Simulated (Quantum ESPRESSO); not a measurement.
The system is CuO.

```
Cu O
1.0
     3.17953    0.00000    0.00000
    -1.58977    2.75356    0.00000
     0.00000    0.00000    4.43149
Cu O
2 2
Direct
  0.00000 0.00000 0.00000
  0.00000 0.00000 0.50000
  0.33333 0.66667 0.25000
  0.66667 0.33333 0.75000
```

Measurements of this composition are mostly on another form, of space group No. 15.

A run of Quantum ESPRESSO 7.5 on this cell left the log below. Logs are shortened: lines on timing, memory, paths and dates and some standing lists are left out, and cuts for length are marked.

```text
This program is part of the open-source Quantum ESPRESSO suite
     for quantum simulation of materials; please cite
[... 11 lines left out ...]
     --------------------
     sticks:   dense  smooth     PW     G-vecs:    dense   smooth      PW
     Min         435     435    126                14547    14547    2350
     Max         436     436    127                14550    14550    2357
     Sum         871     871    253                29097    29097    4707

     Using Slab Decomposition

     bravais-lattice index     =            0
     lattice parameter (alat)  =       6.0084  a.u.
     unit-cell volume          =     261.8206 (a.u.)^3
     number of atoms/cell      =            4
     number of atomic types    =            2
     number of electrons       =        50.00
     number of Kohn-Sham states=           34
     kinetic-energy cutoff     =      88.0000  Ry
     charge density cutoff     =     352.0000  Ry
     scf convergence threshold =      8.0E-10
     mixing beta               =       0.5000
     number of iterations used =            8  plain     mixing
     Exchange-correlation= PBE
                           (   1   4   3   4   0   0   0)

     celldm(1)=   6.008447  celldm(2)=   0.000000  celldm(3)=   0.000000
     celldm(4)=   0.000000  celldm(5)=   0.000000  celldm(6)=   0.000000

     crystal axes: (cart. coord. in units of alat)
               a(1) = (   1.000000   0.000000   0.000000 )
               a(2) = (  -0.500000   0.866025   0.000000 )
               a(3) = (   0.000000   0.000000   1.393755 )

     reciprocal axes: (cart. coord. in units 2 pi/alat)
               b(1) = (  1.000000  0.577350 -0.000000 )
               b(2) = (  0.000000  1.154701  0.000000 )
               b(3) = (  0.000000 -0.000000  0.717486 )

     PseudoPot. # 1 for Cu read from file:
     Cu_ONCV_PBE-1.2.upf
     Pseudo is Norm-conserving, Zval = 19.0
     Generated using ONCVPSP code by D. R. Hamann
     Using radial grid of  602 points,  6 beta functions with:
                l(1) =   0
                l(2) =   0
                l(3) =   1
[... 26 lines left out ...]
         4        O      tau(   4) = (   0.5000000   0.2886751   1.0453164  )

     number of k points=     6  Fermi-Dirac smearing, width (Ry)=  0.0037
                       cart. coord. in units 2pi/alat
        k(    1) = (   0.0000000   0.0000000   0.0000000), wk =   0.1111111
        k(    2) = (   0.0000000   0.0000000  -0.3587431), wk =   0.1111111
        k(    3) = (   0.0000000   0.3849002   0.0000000), wk =   0.6666667
        k(    4) = (   0.0000000   0.3849002  -0.3587431), wk =   0.6666667
        k(    5) = (   0.3333333   0.5773503   0.0000000), wk =   0.2222222
        k(    6) = (   0.3333333   0.5773503  -0.3587431), wk =   0.2222222

     Dense  grid:    29097 G-vectors     FFT dimensions: (  36,  36,  54)

     Initial potential from superposition of free atoms

     starting charge      49.9448, renormalised to      50.0000
     Starting wfcs are random

     Self-consistent Calculation

     iteration #  1     ecut=    88.00 Ry     beta= 0.50
     Davidson diagonalization with overlap
     ethr =  1.00E-02,  avg # of iterations = 10.0

     Threshold (ethr) on eigenvalues was too large:
     Diagonalizing with lowered threshold

     Davidson diagonalization with overlap
     ethr =  5.37E-04,  avg # of iterations =  1.5

     total energy              =    -793.99740657 Ry
     estimated scf accuracy    <       0.26807460 Ry
[... 57 lines left out ...]
     iteration # 10     ecut=    88.00 Ry     beta= 0.50
     Davidson diagonalization with overlap
     ethr =  5.47E-12,  avg # of iterations =  2.0

     End of self-consistent calculation

          k = 0.0000 0.0000 0.0000 (  3631 PWs)   bands (ev):

   -99.2834 -99.2510 -56.9006 -56.6326 -56.6326 -56.6319 -56.6062 -56.6062
    -6.2038  -4.6355   6.4460   7.6545   7.6545   8.7212  10.0827  10.0827
    10.5156  10.5156  10.7809  10.7809  11.3822  11.5423  11.5423  12.8314
    13.5841  13.5841  14.4605  18.1262  24.4010  25.3072  25.3072  30.7186
    31.1284  31.7715
[... 35 lines left out ...]
   -99.2669 -99.2669 -56.7662 -56.7662 -56.6231 -56.6231 -56.6230 -56.6230
    -4.9074  -4.9074   7.0054   7.0054   7.6066   7.6066   8.8048   8.8048
    10.5717  10.5717  10.7708  10.7708  11.2237  11.2237  11.5014  11.5014
    13.4370  13.4370  20.2750  20.2750  22.9712  22.9712  24.1160  24.1160
    30.1403  30.1403

     the Fermi energy is    12.9594 ev

!    total energy              =    -794.08786166 Ry
     estimated scf accuracy    <          2.8E-11 Ry
     smearing contrib. (-TS)   =      -0.00126563 Ry
     internal energy E=F+TS    =    -794.08659603 Ry

     The total energy is F=E-TS. E is the sum of the following terms:
     one-electron contribution =    -471.01302089 Ry
     hartree contribution      =     260.73986359 Ry
     xc contribution           =     -83.66849741 Ry
     ewald contribution        =    -500.14494132 Ry

     convergence has been achieved in  10 iterations

     Forces acting on atoms (cartesian axes, Ry/au):

     atom    1 type  1   force =    -0.00000000    0.00000000   -0.00000000
     atom    2 type  1   force =     0.00000000   -0.00000000    0.00000000
     atom    3 type  2   force =     0.00000000    0.00000000   -0.00000000
     atom    4 type  2   force =     0.00000000   -0.00000000    0.00000000

     Total force =     0.000000     Total SCF correction =     0.000000

     Computing stress (Cartesian axis) and pressure

          total   stress  (Ry/bohr**3)                   (kbar)     P=       49.32
  -0.00066041  -0.00000000   0.00000000          -97.15       -0.00        0.00
  -0.00000000  -0.00066041   0.00000000           -0.00      -97.15        0.00
   0.00000000   0.00000000   0.00232658            0.00        0.00      342.25

=------------------------------------------------------------------------------=
   JOB DONE.
=------------------------------------------------------------------------------=
```

Question: Write the input and the command behind it.

Answer: Single point with PBE, no spin polarisation. The files as run (others can give the same):

pw.in
```
&CONTROL
  calculation = 'scf'
  prefix = 'pwscf'
  outdir = './tmp'
  pseudo_dir = './pseudo'
  tprnfor = .true.
  tstress = .true.
  disk_io = 'nowf'
/
&SYSTEM
  ibrav = 0
  nat = 4
  ntyp = 2
  ecutwfc = 88
  nbnd = 34
  occupations = 'smearing'
  smearing = 'fd'
  degauss = 0.00367493
/
&ELECTRONS
  conv_thr = 8d-10
  electron_maxstep = 120
  mixing_beta = 0.5
/
ATOMIC_SPECIES
Cu    63.5460 Cu_ONCV_PBE-1.2.upf
O     15.9990 O_ONCV_PBE-1.2.upf
CELL_PARAMETERS angstrom
   3.1795331000    0.0000000000    0.0000000000
  -1.5897665500    2.7535564400    0.0000000000
   0.0000000000    0.0000000000    4.4314907300
ATOMIC_POSITIONS crystal
Cu     0.0000000000    0.0000000000    0.0000000000
Cu     0.0000000000    0.0000000000    0.5000000000
O      0.3333333333    0.6666666667    0.2500000000
O      0.6666666667    0.3333333333    0.7500000000
K_POINTS automatic
3 3 2 0 0 0
```

Potentials or basis: SG15 PBE 1.2.
Run with:
```sh
$ OMP_NUM_THREADS=1 mpirun -n 2 pw.x -in pw.in > pw.out
```

Caveat: the k mesh is coarse (spacing up to 0.76 Å⁻¹), so the values aren't converged; the run has no spin polarisation; semilocal functionals often make such compounds metallic where correlation or magnetic order opens a gap, which also shifts bond lengths.

The PBE single point behind this (4 atoms in its input) took 7.7 s (wall time) on 2 MPI ranks of Arm Neoverse V2. The host was shared, so the time is rough.
